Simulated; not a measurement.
Method: DFT PBE, scalar-relativistic, plane waves, PAW. Settings: cutoff 420 eV, Γ-centred meshes spaced at most about 0.3 Å⁻¹, and about 0.25 Å⁻¹ or finer for metals (2π included), Gaussian smearing. Collinear spin in cells that started with moments and kept them past the coarse steps, no spin elsewhere.

Temperature and zero-point effects are left out.

Two forms of TiAlF₂ were relaxed alike.

1. (site moments Ti 0.8 μB)

```
CELL_PARAMETERS angstrom
3.72741 0.00000 0.00000
0.00000 3.72741 0.00000
0.00000 0.00000 5.79236
ATOMIC_POSITIONS crystal
Ti 0.50000 0.50000 0.50000
Al 0.00000 0.00000 0.00000
F 0.00000 0.50000 0.40020
F 0.50000 0.00000 0.59980
```

2. (site moments under 0.1 μB)

```
CELL_PARAMETERS angstrom
2.73650 0.00000 0.00000
0.00000 2.73650 0.00000
0.00000 0.00000 7.23378
ATOMIC_POSITIONS crystal
Ti 0.00000 0.00000 0.98234
Al 0.50000 0.50000 0.25857
F 0.00000 0.00000 0.43352
F 0.50000 0.50000 0.82557
```

Question: Which is lower in energy, and by how much?

Answer: Cell 2 is lower, by 0.31 eV/atom. Cell 1 has space group P-4m2 (No. 115), 20.1 Å³/atom and no gap on its mesh; cell 2 has space group P4mm (No. 99), 13.5 Å³/atom and no gap. Counting F atoms around Al and Ti (those within 1.25 times the shortest such distance or 1.15 times the sum of covalent radii, 1.27 where that leaves under three; the shortest distance is added where it exceeds 1.18 times the sum of covalent radii), cell 1 has Ti 4, Al 4 from 3.0 Å and cell 2 has Ti 4, Al 4 from 2.3 Å. Their magnetic states differ too. Both come from invented guesses.

No dispersion correction is applied, so the spacing and binding between layers, chains or molecules are poorly described (P-4m2, P4mm), and this can change margins and order among such cells. In such compounds of Ti a zero gap at this level may well be an artefact, since no Hubbard U is applied. The magnetic state reached may not be the lowest. Cells relaxed within their symmetry can be saddle points. Some structure types and database cells were kept out of the candidates from the start, so a known form may be missing.

Cost: of two of the runs behind this (PBE cell relaxation; inputs of 4 atoms), the shorter took 3 min of wall time and the longer 7.6 min, on one thread of Intel Xeon Platinum 8581C (Emerald Rapids). Launch command: `dft run input.yaml --threads 1 --pin off --max-ram 2560MiB --backend cpu --events-out ev --progress --plain --runs-dir out`. The hosts were shared, so the times are rough. The program was a development build.
